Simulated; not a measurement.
## 5 guesses for Ge2Sb2Se and where they end

All numbers below come from DFT PBE, scalar-relativistic, plane waves, PAW. All cells share a 420 eV cutoff and Γ-centred k meshes spaced about 0.3 Å⁻¹ or finer (0.25 for metals, 2π included). No spin polarisation in the final relaxations.

Each guess was relaxed in cell and atoms at zero pressure, within the symmetry of its start. All energies are static (0 K, no zero-point motion). Coordination counts Ge or Sb atoms around Se (for each partner element, those within 1.25 times its shortest distance or 1.15 times the sum of covalent radii, where it is the nearest in units of that sum or under 1.3; the shortest distance is added where it exceeds 1.18 times the sum of covalent radii).

| guess | made from | start group | V start (Å³/atom) | end group | V end (Å³/atom) | coordination at the end | gap on mesh (eV) | E over the lowest end (meV/atom) |
| --- | --- | --- | --- | --- | --- | --- | --- | --- |
| 1 | a cell proposed by chemical analogy | Imm2 | 26.9 | Imm2 | 30.6 | Se 2 | 0 | 6 |
| 2 | EuGe2Pt2 type | P2_1/m | 24.1 | P4/nmm | 25.3 | Se 10 | 0 | 222 |
| 3 | a cell proposed by chemical analogy | R-3m | 24.2 | ? | ? | ? | ? | ? |
| 4 | a cell proposed by chemical analogy | Cmc2_1 | 24.2 | Cmc2_1 | 30.1 | Se 2 | 0 | 0 |
| 5 | a cell proposed by chemical analogy | Amm2 | 28.6 | Amm2 | 34.5 | Se 2 | 0.17 | 59 |

Guess 3 as it starts:

```cif
data_structure
_symmetry_space_group_name_H-M 'R-3m:H'
_symmetry_Int_Tables_number 166
_cell_length_a 3.8500
_cell_length_b 3.8500
_cell_length_c 28.3000
_cell_angle_alpha 90.000
_cell_angle_beta 90.000
_cell_angle_gamma 120.000
_cell_volume 363.28
loop_
_atom_site_label
_atom_site_type_symbol
_atom_site_symmetry_multiplicity
_atom_site_Wyckoff_symbol
_atom_site_fract_x
_atom_site_fract_y
_atom_site_fract_z
_atom_site_occupancy
Ge1 Ge 6 c 0.66667 0.33333 0.93333 1
Sb1 Sb 6 c 0.33333 0.66667 0.87867 1
Se1 Se 3 a 0.00000 0.00000 0.00000 1
```

Question: Predict the end of this guess and its energy over the lowest end.

Answer: It ends in space group R-3m (No. 166), with a = 4.100 Å, c = 25.406 Å, 24.7 Å³/atom and no gap. It lies 77 meV/atom over the lowest end, above guess 5 and below guess 2. Counting Ge or Sb atoms around Se, this end has Se 6 from 2.9 Å and the lowest (guess 4) has Se 2.

```
Ge Sb Se
1.0
     2.04997    1.18355    8.46871
    -2.04997    1.18355    8.46871
     0.00000   -2.36710    8.46871
Ge Sb Se
2 2 1
Direct
  0.60361 0.60361 0.60361
  0.39639 0.39639 0.39639
  0.20546 0.20546 0.20546
  0.79454 0.79454 0.79454
  0.00000 0.00000 0.00000
```

Formation energies are uncorrected and refer to the elements' standard structures at the same level.

Question: Is the lowest end bound against the elements?

Answer: Too close to call: its formation energy is 0.00 eV/atom. The formation energy is too near zero to say whether this cell lies below the elements.

For metals, differences of a few meV/atom aren't resolved. No dispersion correction is applied, so the spacing and binding between layers, chains or molecules are poorly described (Amm2), and this can change margins and order among such cells. Spin–orbit coupling, which can matter for Sb, is left out. Kohn–Sham gaps at this level usually fall short of measured ones. The missing spin–orbit coupling can work the other way here. The reference form of Se is held partly by dispersion forces, which this level lacks. Cells relaxed within their symmetry can be saddle points. A lower structure may well exist outside this small set. Some types were kept out of the candidates beforehand, so the set may lack a known form.

Cost: 10 of the runs behind this (PBE cell relaxation; inputs of 5 to 10 atoms) needed 25 s to 12 min of wall time each (median 2.1 min), on one thread of Intel Xeon Platinum 8259CL (Skylake/Cascade Lake). Launch command: `dft run input.yaml --threads 1 --pin off --max-ram 2560MiB --backend cpu --events-out ev --progress --plain --runs-dir out`. The hosts were shared, so the times are rough. The program was a development build.
